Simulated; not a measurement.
Computed with DFT PBE, scalar-relativistic, plane waves, PAW. All cells share a 420 eV cutoff and Γ-centred k meshes spaced at most about 0.3 Å⁻¹ (about 0.25 or finer for metals, 2π included). No spin polarisation.

Each guess is relaxed in cell and atoms at zero pressure, on a coarse mesh first where it starts far from rest and then on a converged one. The steps can't lower the symmetry of the start, but it can rise. Energies are static (0 K, no zero-point motion).

Two unrelaxed guesses for CdSeS3:

A.

```
Cd Se S
1.0
     4.89869    0.00000    0.00000
     0.00000    4.89869    0.00000
     0.00000    0.00000    4.89869
Cd Se S
1 1 3
Cartesian
  2.4493 2.4493 2.4493
  0.0000 0.0000 0.0000
  2.4493 0.0000 2.4493
  0.0000 2.4493 2.4493
  2.4493 2.4493 0.0000
```

B.

```
Cd Se S
1.0
     3.36793    1.94448    2.77875
    -3.36793    1.94448    2.77875
     0.00000   -3.88896    2.77875
Cd Se S
1 1 3
Cartesian
  0.0000 0.0000 4.1681
  0.0000 0.0000 0.0000
  -1.6840 -0.9722 2.7788
  1.6840 -0.9722 2.7788
  0.0000 1.9445 2.7788
```

Question: Where do they end, and which end is lower?

Answer: B ends lower, by 0.50 eV/atom. A: Pm-3m at 23.5 Å³/atom → Pm-3m (cubic perovskite type) at 24.0 Å³/atom; B: R-3m at 21.8 Å³/atom → R-3m at 23.2 Å³/atom. Counting S atoms around Cd and Se (those within 1.25 times the shortest such distance or 1.15 times the sum of covalent radii; the shortest distance is added where it is long for a bond), the end of A has Cd 6, Se 12 from 3.5 Å and the end of B has Cd 6, Se 6 from 2.8 Å. End of A. Conventional cell: a = 4.932 Å. Around Cd lie 6 S at 2.47 Å; Se has 12 S at 3.49 Å (long contacts); around S lie 2 Cd at 2.47 Å, 4 Se at 3.49 Å and 8 S at 3.49 Å. End of B. Conventional cell: a = 5.561 Å, c = 13.010 Å. Around Cd lie 6 S at 2.70 Å; Se has 6 S at 2.78 Å; S is surrounded by 2 Cd at 2.70 Å, 4 S at 2.78 Å and 2 Se at 2.78 Å.

Ends held by symmetry can be saddle points. Neither end is the lowest form computed: that has space group Pmm2 (No. 25) and lies 0.48 eV/atom below the better end. Even the lowest of the cells shown lies +0.46 eV/atom against the elements. Some structure types and database cells were kept out of the candidates from the start, so a known form may be missing.
